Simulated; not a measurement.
All numbers below come from an electronic-structure code, DFT PBE, scalar-relativistic, plane waves, PAW. All cells share a 420 eV cutoff and Γ-centred k meshes spaced at most about 0.3 Å⁻¹ (about 0.25 or finer for metals, 2π included). No spin polarisation.

These are static total energies at zero pressure.

Two forms of Zn3SnO3 were relaxed alike.

A.

```cif
data_structure
_symmetry_space_group_name_H-M 'P3m1'
_symmetry_Int_Tables_number 156
_cell_length_a 3.3403
_cell_length_b 3.3403
_cell_length_c 10.8260
_cell_angle_alpha 90.000
_cell_angle_beta 90.000
_cell_angle_gamma 120.000
_cell_volume 104.61
loop_
_atom_site_label
_atom_site_type_symbol
_atom_site_symmetry_multiplicity
_atom_site_Wyckoff_symbol
_atom_site_fract_x
_atom_site_fract_y
_atom_site_fract_z
_atom_site_occupancy
Zn1 Zn 1 c 0.66667 0.33333 0.48556 1
Zn2 Zn 1 b 0.33333 0.66667 0.24457 1
Zn3 Zn 1 a 0.00000 0.00000 0.00317 1
Sn1 Sn 1 b 0.33333 0.66667 0.78351 1
O1 O 1 c 0.66667 0.33333 0.67149 1
O2 O 1 b 0.33333 0.66667 0.43019 1
O3 O 1 a 0.00000 0.00000 0.18849 1
```

B.

```cif
data_structure
_symmetry_space_group_name_H-M 'P-6m2'
_symmetry_Int_Tables_number 187
_cell_length_a 3.3702
_cell_length_b 3.3702
_cell_length_c 11.0724
_cell_angle_alpha 90.000
_cell_angle_beta 90.000
_cell_angle_gamma 120.000
_cell_volume 108.91
loop_
_atom_site_label
_atom_site_type_symbol
_atom_site_symmetry_multiplicity
_atom_site_Wyckoff_symbol
_atom_site_fract_x
_atom_site_fract_y
_atom_site_fract_z
_atom_site_occupancy
Zn1 Zn 2 i 0.66667 0.33333 0.78700 1
Zn2 Zn 1 c 0.33333 0.66667 0.00000 1
Sn1 Sn 1 b 0.00000 0.00000 0.50000 1
O1 O 2 h 0.33333 0.66667 0.78572 1
O2 O 1 e 0.66667 0.33333 0.00000 1
```

Question: Which is lower in energy, and by how much?

Answer: They are level within the accuracy (2 meV/atom apart, with B the lower in these runs). A has space group P3m1 (No. 156), 14.9 Å³/atom and no gap on its mesh; B has space group P-6m2 (No. 187), 15.6 Å³/atom and no gap. Counting O atoms around Sn and Zn (those within 1.25 times the shortest such distance or 1.15 times the sum of covalent radii, 1.27 where that leaves under three; a plus sign parts nearer from farther groups; the shortest distance is added where it exceeds 1.18 times the sum of covalent radii; a slash parts the counts of unlike sites), A has Zn 1/4, Sn 3 and B has Zn 3+1/3+2, Sn 6 from 3.7 Å. In A, Zn on its first site has 4 O at 2.01–2.02 Å; Sn has 3 O at 2.28 Å; around O on its first site lie 1 Zn at 2.01 Å and 3 Sn at 2.28 Å; 4 more sites not described. In B, Zn on a site of symmetry 3m is surrounded by 3 O at 1.95 Å, 1 O at 2.36 Å, 3 Zn at 3.06 Å, 6 Zn at 3.37 Å and 3 Sn at 3.73 Å; Sn is surrounded by 6 Sn at 3.37 Å, 6 O at 3.71 Å and 6 Zn at 3.73 Å; O on a site of symmetry 3m is surrounded by 3 Zn at 1.95 Å, 1 Zn at 2.37 Å, 3 O at 3.07 Å, 6 O at 3.37 Å and 3 Sn at 3.71 Å; 2 more sites not described. Both come from invented guesses. The lowest form computed isn't among them: it has space group R3m (No. 160), 14.7 Å³/atom and lies 94 meV/atom below the best shown.

For metals, differences of a few meV/atom aren't resolved. No dispersion correction is applied, so the spacing and binding between layers, chains or molecules are poorly described (P-6m2), and this can change margins and order among such cells. Cells relaxed within their symmetry can be saddle points. Some structure types and database cells were kept out of the candidates from the start, so a known form may be missing.
